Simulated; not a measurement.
## What a trial cell of BeCd2S3 relaxes into

Theory: DFT PBE, scalar-relativistic, plane waves, PAW. Cutoff 420 eV, Gaussian smearing, Γ-centred meshes. Cell and atoms relax first on a coarse mesh, the cell is then made exact in the group found at 0.06 to 0.08 Å, and last on a converged mesh; the steps can't lower the symmetry of their start. No spin polarisation.

The guess for BeCd2S3 was proposed by analogy with related compounds (Cmc2_1, No. 36). Its size is a guess.

```cif
data_structure
_symmetry_space_group_name_H-M 'Cmc2_1'
_symmetry_Int_Tables_number 36
_cell_length_a 11.9000
_cell_length_b 6.8400
_cell_length_c 5.9000
_cell_angle_alpha 90.000
_cell_angle_beta 90.000
_cell_angle_gamma 90.000
_cell_volume 480.24
loop_
_atom_site_label
_atom_site_type_symbol
_atom_site_symmetry_multiplicity
_atom_site_Wyckoff_symbol
_atom_site_fract_x
_atom_site_fract_y
_atom_site_fract_z
_atom_site_occupancy
Be1 Be 4 a 0.00000 0.83000 0.99000 1
Cd1 Cd 8 b 0.67300 0.84500 0.00000 1
S1 S 8 b 0.64460 0.19230 0.91100 1
S2 S 4 a 0.00000 0.11350 0.85350 1
```

The zero of energy is the elements' standard structures at the same level; no fitted shifts are applied.

Task: Describe the relaxed structure.

Result: The symmetry stays Cmc2_1 (No. 36). The volume per atom grows by 6.8 %, from 20.0 to 21.4 Å³. The shortest distance goes from 2.02 Å (Be–S) to 2.12 Å (Be–S). Conventional cell: a = 11.813 Å, b = 6.832 Å, c = 6.353 Å. Around Be lie 4 S at 2.12–2.17 Å; around Cd lie 4 S at 2.56 Å; around S on a site of symmetry 1 lie 1 Be at 2.12 Å and 3 Cd at 2.56 Å; around S on a site of symmetry m lie 2 Be at 2.13–2.17 Å and 2 Cd at 2.56 Å.

```
CELL_PARAMETERS angstrom
5.90631 -3.41622 0.00000
5.90631 3.41622 0.00000
0.00000 0.00000 6.35261
ATOMIC_POSITIONS crystal
Be 0.15282 0.84718 0.50153
Be 0.84718 0.15282 0.00153
Cd 0.83261 0.48539 0.50449
Cd 0.16739 0.51461 0.00449
Cd 0.51461 0.16739 0.50449
Cd 0.48539 0.83261 0.00449
S 0.45634 0.83547 0.40644
S 0.16453 0.54366 0.40644
S 0.87811 0.12189 0.34211
S 0.83547 0.45634 0.90644
S 0.54366 0.16453 0.90644
S 0.12189 0.87811 0.84211
```

Task: How does it come out in energy, and is it a metal?

Result:

| Quantity | Value |
| --- | --- |
| Energy over the elements | −0.768 eV/atom |
| Gap on the 6×6×4 mesh of the 12-atom cell | 1.97 eV |

A negative formation energy is needed for stability but isn't enough: competing phases decide.

The last run used Gaussian smearing of 0.02 eV. Kohn–Sham gaps at this level usually fall short of measured ones. The reference form of S is held partly by dispersion forces, which this level lacks. A later test with randomly moved atoms came back to the same energy, though modes that don't fit the test's cell weren't probed.

Of two of the runs behind this (PBE cell relaxation; inputs of 12 atoms), the shorter took 29 s of wall time and the longer 4.8 min, on one thread of Intel Xeon at 2.7 GHz. Launch command: `dft run input.yaml --threads 1 --pin off --max-ram 2560MiB --backend cpu --events-out ev --progress --plain --runs-dir out`. The hosts were shared, and the program was a development build.
